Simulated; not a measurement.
Levels of theory for GeSnClCl (chair-type functionalised monolayer)

All numbers come from a PAW code. Note: simulated data, non-magnetic, for a generated structure that need not be the stable one.

Structure: GeSnClCl as a chair-type functionalised monolayer, at its r2SCAN minimum. In-plane lattice: a = 4.463 Å, b = 4.463 Å, γ = 120.0°; thickness between the outer nuclei 5.22 Å. Around Ge lie 1 Cl at 2.18 Å and 3 Sn at 2.67 Å; around Sn lie 1 Cl at 2.34 Å and 3 Ge at 2.67 Å; around Cl lie 1 Ge at 2.18 Å; around Cl lie 1 Sn at 2.34 Å.

```yaml
crystal:
  lattice:
    - [4.46288, 0.00000, 0.00000]
    - [-2.23144, 3.86496, 0.00000]
    - [0.00000, 0.00000, 34.36067]
  atoms:
    - { symbol: Ge, position: [0.33333, 0.66667, 0.30103] }
    - { symbol: Sn, position: [0.66667, 0.33333, 0.28071] }
    - { symbol: Cl, position: [0.33333, 0.66667, 0.36438] }
    - { symbol: Cl, position: [0.66667, 0.33333, 0.21260] }
```
Periodic in the plane only; c spans the vacuum.

Relaxed lattice by functional, symmetry kept:

| functional | k mesh | a (Å) | thickness (Å) |
| --- | --- | --- | --- |
| PBE | 6×6×1 | 4.599 | 5.24 |
| r2SCAN | 6×6×1 | 4.463 | 5.22 |
| PBEsol | 6×6×1 | 4.507 | 5.19 |
| LDA | 6×6×1 | 4.433 | 5.16 |

Band edges at fixed r2SCAN geometry:

| level | k mesh | gap (eV) | kind | edges | least direct gap (eV) | rough cost |
| --- | --- | --- | --- | --- | --- | --- |
| LDA | 6×6×1 | 0 | – | – | – | 15 core-seconds |
| PBE | 6×6×1 | 0 | – | – | – | 30 core-seconds |
| PBE+SOC | 6×6×1 | 0.21 | direct | Γ | 0.21 | 100 core-seconds |
| r2SCAN | 6×6×1 | 0.12 | direct | Γ | 0.12 | 40 core-seconds |
| HSE06 | 6×6×1 | 0.51 | direct | Γ | 0.51 | 17 core-minutes |

All runs use a smearing of 0.02 eV.
Wave cutoffs: 420 eV, 500 eV (r2SCAN).
Costs come from shared machines and give only the order; PBE's includes the band path. The runs had 4 threads of Arm Neoverse V2, on a shared host.

HSE06 gives a direct gap of 0.51 eV at Γ. PBE+SOC gives a direct gap of 0.21 eV at Γ. With so small a gap spin-orbit coupling can invert the bands, which the size of the gap doesn't show: the edges may have crossed and parted again.

The levels disagree on the kind of gap: direct with PBE+SOC, r2SCAN, HSE06; zero gap with LDA, PBE.

Only the levels marked +SOC include spin-orbit coupling.

The meshes of the hybrids are coarse, so their gaps aren't converged to the digits shown.
